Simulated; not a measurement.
A relaxed cell of Ti4N3O is given with its symmetry left out. The cell was found from a structure generator's guess, not taken from experiment.

The calculation used DFT PBE, scalar-relativistic, plane waves, PAW. Cutoff 420 eV, Γ-centred mesh, Gaussian smearing, no spin polarisation.

```cif
data_structure
_symmetry_space_group_name_H-M 'P 1'
_symmetry_Int_Tables_number 1
_cell_length_a 4.2545
_cell_length_b 4.2545
_cell_length_c 4.2545
_cell_angle_alpha 90.000
_cell_angle_beta 90.000
_cell_angle_gamma 90.000
_cell_volume 77.01
loop_
_atom_site_label
_atom_site_type_symbol
_atom_site_fract_x
_atom_site_fract_y
_atom_site_fract_z
_atom_site_occupancy
Ti1 Ti 0.00000 0.00000 0.00000 1
Ti2 Ti 0.50000 0.00000 0.50000 1
Ti3 Ti 0.00000 0.50000 0.50000 1
Ti4 Ti 0.50000 0.50000 0.00000 1
N1 N 0.00000 0.50000 0.00000 1
N2 N 0.50000 0.00000 0.00000 1
N3 N 0.00000 0.00000 0.50000 1
O1 O 0.50000 0.50000 0.50000 1
```

Energies over the elements count from the elements' standard structures at the same level (N₂, O₂ as molecules), with no fitted energy shifts.

(1) What space group does it have?

(2) How far does it lie from the elements in energy?

(3) Is it a metal?

Answers

(1) Pm-3m (No. 221), with N and O ordered on rock salt sites. Conventional cell: a = 4.254 Å. Ti on a site of symmetry m-3m has 6 N at 2.13 Å; Ti on a site of symmetry 4/mmm has 2 O at 2.13 Å and 4 N at 2.13 Å; N has 6 Ti at 2.13 Å; O has 6 Ti at 2.13 Å.

(2) −1.87 eV/atom. Whether it is stable depends on the other phases of the system, which aren't compared here.

(3) Yes, bands cross the Fermi level on the 10×10×10 mesh.

The last run used a 10×10×10 mesh for its 8-atom cell and Gaussian smearing of 0.10 eV. Symmetry constrained the relaxation, so the result can be a saddle point.

Wall times with 8 atoms in the input, where recorded: PBE single point, 29 s; PBE cell relaxation (2 runs), 71 s to 3.1 min each. They ran on one thread of Intel Xeon at 2.7 GHz. Launch command: `dft run input.yaml --threads 1 --pin off --max-ram 2560MiB --backend cpu --events-out ev --progress --plain --runs-dir out`. Each time covers all that its run computed. The hosts were shared, and the program was a development build.
